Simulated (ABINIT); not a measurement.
# NbW (Fm-3m) in ABINIT: reference runs

Aim: a first look at NbW with PBE, on the cell as given and on a disturbed one.

Everything below comes from runs of ABINIT 10.8.3 (patched build). Logs are shortened: lines on timing, memory, paths and dates and some standing lists are left out, and cuts for length are marked. The log counts tension as positive stress, the text compression.

## Step 1: The structure

It takes space group Fm-3m (No. 225, cubic). The conventional cell has a = 5.359 Å, b = 5.359 Å, c = 5.359 Å, α = 90.00°, β = 90.00°, γ = 90.00°. Nb (site symmetry m-3m) is surrounded by 6 W at 2.68 Å. W (site symmetry m-3m) has 6 Nb at 2.68 Å as nearest neighbours.

The cell was built by a generator and needn't be a form met in nature.

## Step 2: Single point, PBE

Contents of run.abi:

```
# Pseudopotentials
pp_dirpath "./"
pseudos "Nb.GGA_PBE-JTH.xml, W.GGA_PBE-JTH.xml"

# Structure
acell 3*1.0 Angstrom
rprim
     0.0000000000     2.6793400000     2.6793400000
     2.6793400000     0.0000000000     2.6793400000
     2.6793400000     2.6793400000     0.0000000000
ntypat 2
znucl 41 74
natom 2
typat 1 2
xcart
     0.0000000000     0.0000000000     0.0000000000
     5.0632187948     5.0632187948     5.0632187948

# Plane-wave basis
ecut 16.0
pawecutdg 32.0
pawxcdev 0

# k points
kptopt 1
ngkpt 9 9 9
nshiftk 1
shiftk 0.0 0.0 0.0

# Exchange and correlation
ixc 11

# Bands and occupations
nband 18
occopt 3
tsmear 0.00183747

# SCF cycle
nstep 100
tolvrs 1.0e-9

# Output
iomode 3
prtwf 0
prtden 0
prteig 0
prtebands 0
```

Potentials or basis: JTH PAW PBE v2.0.

The run is started by

```bash
abinit run.abi > log 2>&1
```

run.abo:

```text
.Version 10.8.3 of ABINIT
 Symmetries : space group Fm -3 m (#225); Bravais cF (face-center cubic)
================================================================================
 Values of the parameters that define the memory need of the present run
     intxc =       0    ionmov =       0      iscf =      17    lmnmax =      18
     lnmax =       6     mgfft =      27  mpssoang =       3    mqgrid =    3001
     natom =       2  nloc_mem =       2    nspden =       1   nspinor =       1
    nsppol =       1      nsym =      48    n1xccc =       1    ntypat =       2
    occopt =       3   xclevel =       2
       mpw =         809          nfft =       19683          nkpt =          35
 PAW method is used; the additional fine FFT grid is defined by:
   mgfftf=        40    nfftf =     64000
================================================================================
================================================================================

--------------------------------------------------------------------------------
------------- Echo of variables that govern the present computation ------------
--------------------------------------------------------------------------------
 -outvars: echo values of preprocessed input variables --------
            acell      1.8897261259E+00  1.8897261259E+00  1.8897261259E+00 Bohr
              amu      9.29063800E+01  1.83850000E+02
             ecut      1.60000000E+01 Hartree
              ixc          11
         kptrlatt        9    0    0      0    9    0      0    0    9
          kptrlen      6.44442542E+01
            natom           2
            nband          18
            ngfft          27      27      27
          ngfftdg          40      40      40
             nkpt          35
            nstep         100
             nsym          48
           ntypat           2
           occopt           3
        pawecutdg      3.20000000E+01 Hartree
         pawxcdev           0
           prtden           0
        prtebands           0
           prteig           0
            prtwf           0
            rprim      0.0000000000E+00  2.6793400000E+00  2.6793400000E+00
                       2.6793400000E+00  0.0000000000E+00  2.6793400000E+00
                       2.6793400000E+00  2.6793400000E+00  0.0000000000E+00
          spgroup         225
           tolvrs      1.00000000E-09
           tsmear      1.83747000E-03 Hartree
            typat      1  2
           useylm           1
           xangst      0.0000000000E+00  0.0000000000E+00  0.0000000000E+00
                       2.6793400000E+00  2.6793400000E+00  2.6793400000E+00
            xcart      0.0000000000E+00  0.0000000000E+00  0.0000000000E+00
                       5.0632187982E+00  5.0632187982E+00  5.0632187982E+00
             xred      0.0000000000E+00  0.0000000000E+00  0.0000000000E+00
                       5.0000000000E-01  5.0000000000E-01  5.0000000000E-01
            znucl       41.00000   74.00000

================================================================================

 chkinp: Checking input parameters for consistency.

================================================================================
== DATASET  1 ==================================================================

--- !DatasetInfo
iteration_state: {dtset: 1, }
dimensions: {natom: 2, nkpt: 35, mband: 18, nsppol: 1, nspinor: 1, nspden: 1, mpw: 809, }
cutoff_energies: {ecut:  16.0, pawecutdg:  32.0, }
electrons: {nelect:   2.70000000E+01, charge:   0.00000000E+00, occopt:   3.00000000E+00, tsmear:   1.83747000E-03, }
meta: {optdriver: 0, ionmov: 0, optcell: 0, iscf: 17, paral_kgb: 0, }
...

 Exchange-correlation functional for the present dataset will be:
  GGA: Perdew-Burke-Ernzerhof functional - ixc=11
  J.P.Perdew, K.Burke, M.Ernzerhof, PRL 77, 3865 (1996)

 Real(R)+Recip(G) space primitive vectors, cartesian coordinates (Bohr,Bohr^-1):
 R(1)=  0.0000000  5.0632188  5.0632188  G(1)= -0.0987514  0.0987514  0.0987514
 R(2)=  5.0632188  0.0000000  5.0632188  G(2)=  0.0987514 -0.0987514  0.0987514
 R(3)=  5.0632188  5.0632188  0.0000000  G(3)=  0.0987514  0.0987514 -0.0987514
 Unit cell volume ucvol=  2.5960322E+02 bohr^3
 Angles (23,13,12)=  6.00000000E+01  6.00000000E+01  6.00000000E+01 degrees

 Coarse grid specifications (used for wave-functions):

 getcut: wavevector=  0.0000  0.0000  0.0000  ngfft=  27  27  27
         ecut(hartree)=     16.000   => boxcut(ratio)=   2.01952

 Fine grid specifications (used for densities):

 getcut: wavevector=  0.0000  0.0000  0.0000  ngfft=  40  40  40
         ecut(hartree)=     32.000   => boxcut(ratio)=   2.19370

--- Pseudopotential description ------------------------------------------------
- pspini: atom type   1  psp file is ./Nb.GGA_PBE-JTH.xml
 Pseudopotential format is: paw10
 basis_size (lnmax)=  6 (lmn_size= 18), orbitals=   0   0   1   1   2   2
 Spheres core radius: rc_sph= 2.22094190
 Shapefunction is BESSEL type: shapef(r,l)=aa(1,l)*jl(q(1,l)*r)+aa(2,l)*jl(q(2,l)*r)
 Radius for shape functions =  1.90969629
 Compensation charge density is not taken into account in XC energy/potential

- pspini: atom type   2  psp file is ./W.GGA_PBE-JTH.xml
 Pseudopotential format is: paw10
 basis_size (lnmax)=  6 (lmn_size= 18), orbitals=   0   0   1   1   2   2
 Spheres core radius: rc_sph= 2.41188978
 Shapefunction is BESSEL type: shapef(r,l)=aa(1,l)*jl(q(1,l)*r)+aa(2,l)*jl(q(2,l)*r)
 Radius for shape functions =  2.10354610
 Compensation charge density is not taken into account in XC energy/potential

   1.69376780E+03                                ecore*ucvol(ha*bohr**3)
--------------------------------------------------------------------------------

================================================================================

--- !BeginCycle
iteration_state: {dtset: 1, }
solver: {iscf: 17, nstep: 100, nline: 4, wfoptalg: 10, }
tolerances: {tolvrs: 1.00E-09, }
...

     iter   Etot(hartree)      deltaE(h)  residm     nres2
 ETOT  1  -124.83490805947    -1.248E+02 8.454E+00 9.690E+00
 ETOT  2  -126.50187565719    -1.667E+00 3.402E-02 1.200E+01
 ETOT  3  -126.47657415415     2.530E-02 8.130E-03 9.503E-01
 ETOT  4  -126.47711575971    -5.416E-04 4.618E-03 5.233E-01
 ETOT  5  -126.47614671366     9.690E-04 1.358E-03 3.652E-03
 ETOT  6  -126.47618092172    -3.421E-05 2.110E-03 6.506E-04
 ETOT  7  -126.47618071995     2.018E-07 5.170E-04 2.108E-04
 ETOT  8  -126.47618042283     2.971E-07 9.150E-04 2.704E-05
 ETOT  9  -126.47618039459     2.824E-08 8.451E-04 1.293E-07
 ETOT 10  -126.47618039832    -3.729E-09 1.211E-03 1.318E-07
 ETOT 11  -126.47618039788     4.422E-10 8.191E-04 1.357E-08
 ETOT 12  -126.47618039788    -2.899E-12 8.280E-04 1.716E-09
 ETOT 13  -126.47618039788     3.695E-12 4.542E-04 9.546E-11

 At SCF step   13       nres2   =  9.55E-11 < tolvrs=  1.00E-09 =>converged.

 Cartesian components of stress tensor (hartree/bohr^3)
  sigma(1 1)=  2.22211396E-05  sigma(3 2)=  0.00000000E+00
  sigma(2 2)=  2.22211396E-05  sigma(3 1)=  0.00000000E+00
  sigma(3 3)=  2.22211396E-05  sigma(2 1)=  0.00000000E+00

--- !ResultsGS
iteration_state: {dtset: 1, }
comment   : Summary of ground state results
lattice_vectors:
- [  0.0000000,   5.0632188,   5.0632188, ]
- [  5.0632188,   0.0000000,   5.0632188, ]
- [  5.0632188,   5.0632188,   0.0000000, ]
lattice_lengths: [   7.16047,    7.16047,    7.16047, ]
lattice_angles: [ 60.000,  60.000,  60.000, ] # degrees, (23, 13, 12)
lattice_volume:   2.5960322E+02
convergence: {deltae:  3.695E-12, res2:  9.546E-11, residm:  4.542E-04, diffor: null, }
etotal    :  -1.26476180E+02
entropy   :   0.00000000E+00
fermie    :   3.71012498E-01
cartesian_stress_tensor: # hartree/bohr^3
- [  2.22211396E-05,   0.00000000E+00,   0.00000000E+00, ]
- [  0.00000000E+00,   2.22211396E-05,   0.00000000E+00, ]
- [  0.00000000E+00,   0.00000000E+00,   2.22211396E-05, ]
pressure_GPa:  -6.5377E-01
xred      :
- [  0.0000E+00,   0.0000E+00,   0.0000E+00, Nb]
- [  5.0000E-01,   5.0000E-01,   5.0000E-01,  W]
cartesian_forces: # hartree/bohr
- [ -0.00000000E+00,  -0.00000000E+00,  -0.00000000E+00, ]
- [ -0.00000000E+00,  -0.00000000E+00,  -0.00000000E+00, ]
force_length_stats: {min:   0.00000000E+00, max:   0.00000000E+00, mean:   0.00000000E+00, }
...

 Integrated electronic density in atomic spheres:
 ------------------------------------------------
 Atom  Sphere_radius  Integrated_density
    1        2.22094         10.23913393
    2        2.41189         11.74784998

================================================================================

 ----iterations are completed or convergence reached----

 Mean square residual over all n,k,spin=   14.049E-07; max=  45.417E-05
 reduced coordinates (array xred) for    2 atoms
       0.000000000000      0.000000000000      0.000000000000
       0.500000000000      0.500000000000      0.500000000000
 rms dE/dt=  0.0000E+00; max dE/dt=  0.0000E+00; dE/dt below (all hartree)
    1       0.000000000000      0.000000000000      0.000000000000
    2       0.000000000000      0.000000000000      0.000000000000

 cartesian coordinates (angstrom) at end:
    1      0.00000000000000     0.00000000000000     0.00000000000000
    2      2.67934000000000     2.67934000000000     2.67934000000000

 cartesian forces (hartree/bohr) at end:
    1     -0.00000000000000    -0.00000000000000    -0.00000000000000
    2     -0.00000000000000    -0.00000000000000    -0.00000000000000
 frms,max,avg= 0.0000000E+00 0.0000000E+00   0.000E+00  0.000E+00  0.000E+00 h/b

 cartesian forces (eV/Angstrom) at end:
    1     -0.00000000000000    -0.00000000000000    -0.00000000000000
    2     -0.00000000000000    -0.00000000000000    -0.00000000000000
 frms,max,avg= 0.0000000E+00 0.0000000E+00   0.000E+00  0.000E+00  0.000E+00 e/A
 length scales=  1.889726125908  1.889726125908  1.889726125908 bohr
              =  1.000000000000  1.000000000000  1.000000000000 angstroms
 Fermi (or HOMO) energy (hartree) =   0.37101   Average Vxc (hartree)=  -0.44359
 Eigenvalues (hartree) for nkpt=  35  k points:
 kpt#   1, nband= 18, wtk=  0.00137, kpt=  0.0000  0.0000  0.0000 (reduced coord)
  -2.33662   -1.63359   -1.02257   -1.02257   -1.02257   -0.75313   -0.75313   -0.75313
   0.11559    0.24491    0.24491    0.25890    0.25890    0.25890    0.55386    0.55386
   0.55386    0.64684
      occupation numbers for kpt#   1
   2.00000    2.00000    2.00000    2.00000    2.00000    2.00000    2.00000    2.00000
   2.00000    2.00000    2.00000    2.00000    2.00000    2.00000    0.00000    0.00000
   0.00000    0.00000
 prteigrs : prtvol=0 or 1, do not print more k-points.

--- !EnergyTerms
iteration_state     : {dtset: 1, }
comment             : Components of total free energy in Hartree
kinetic             :  2.00838882871159E+01
hartree             :  2.25065456402182E+01
xc                  : -1.42203567435347E+01
Ewald energy        : -1.02214495839886E+02
psp_core            :  6.52444826243858E+00
local_psp           : -7.70903937416473E+01
PAW spherical_terms :  1.79345317530743E+01
internal            : -1.26475832382221E+02
'-kT*entropy'       : -3.45837097290097E-04
total_energy        : -1.26476178219319E+02
total_energy_eV     : -3.44159213644141E+03
...

--- !EnergyTermsDC
iteration_state     : {dtset: 1, }
comment             : '"Double-counting" decomposition of free energy'
band_energy         : -1.54691992487161E+01
Ewald energy        : -1.02214495839886E+02
psp_core            :  6.52444826243858E+00
xc_dc               : -2.47693066728856E+01
PAW spherical_terms :  9.45271893827137E+00
internal            : -1.26475834560778E+02
'-kT*entropy'       : -3.45837097290097E-04
total_energy_dc     : -1.26476180397875E+02
total_energy_dc_eV  : -3.44159219572296E+03
...

--- !EnergyTermsWithPAWCore
iteration_state     : {dtset: 1, }
comment             : 'Components of total free energy, including PAW core contributions'
Total energy        : -1.99628300996126E+04
Total energy DC     : -1.99628301017911E+04
Total energy (eV)   : -5.43216280403452E+05
Total energy DC (eV): -5.43216280462734E+05
...

 Cartesian components of stress tensor (hartree/bohr^3)
  sigma(1 1)=  2.22211396E-05  sigma(3 2)=  0.00000000E+00
  sigma(2 2)=  2.22211396E-05  sigma(3 1)=  0.00000000E+00
  sigma(3 3)=  2.22211396E-05  sigma(2 1)=  0.00000000E+00

-Cartesian components of stress tensor (GPa)         [Pressure= -6.5377E-01 GPa]
- sigma(1 1)=  6.53768500E-01  sigma(3 2)=  0.00000000E+00
- sigma(2 2)=  6.53768500E-01  sigma(3 1)=  0.00000000E+00
- sigma(3 3)=  6.53768500E-01  sigma(2 1)=  0.00000000E+00

== END DATASET(S) ==============================================================
================================================================================

 -outvars: echo values of variables after computation  --------
            acell      1.8897261259E+00  1.8897261259E+00  1.8897261259E+00 Bohr
           etotal     -1.2647618040E+02
            fcart     -0.0000000000E+00 -0.0000000000E+00 -0.0000000000E+00
                      -0.0000000000E+00 -0.0000000000E+00 -0.0000000000E+00
            rprim      0.0000000000E+00  2.6793400000E+00  2.6793400000E+00
                       2.6793400000E+00  0.0000000000E+00  2.6793400000E+00
                       2.6793400000E+00  2.6793400000E+00  0.0000000000E+00
           strten      2.2221139647E-05  2.2221139647E-05  2.2221139647E-05
                       0.0000000000E+00  0.0000000000E+00  0.0000000000E+00
           xangst      0.0000000000E+00  0.0000000000E+00  0.0000000000E+00
                       2.6793400000E+00  2.6793400000E+00  2.6793400000E+00
             xred      0.0000000000E+00  0.0000000000E+00  0.0000000000E+00
                       5.0000000000E-01  5.0000000000E-01  5.0000000000E-01
 Calculation completed.
```

Run time: 24 s. Hardware: 1 thread of Arm Neoverse V1, shared host; peak memory 0.11 GiB.

Results:

```
Free energy                                           : -3441.5922 eV
Pressure                                              : -0.7 GPa
Band gap on the k mesh                                : none (metal or under the smearing width)
Valence electrons inside the program's atomic spheres : Nb 10.24; W 11.75
```

Levels at points of the mesh, in eV from the Fermi level:
| k point | band 11 | band 12 | band 13 | band 14 | band 15 | band 16 | band 17 | band 18 |
| --- | --- | --- | --- | --- | --- | --- | --- | --- |
| (0.00, 0.00, 0.00) | -3.43 | -3.05 | -3.05 | -3.05 | 4.98 | 4.98 | 4.98 | 7.51 |

(Part 1 of 2 ends here.)
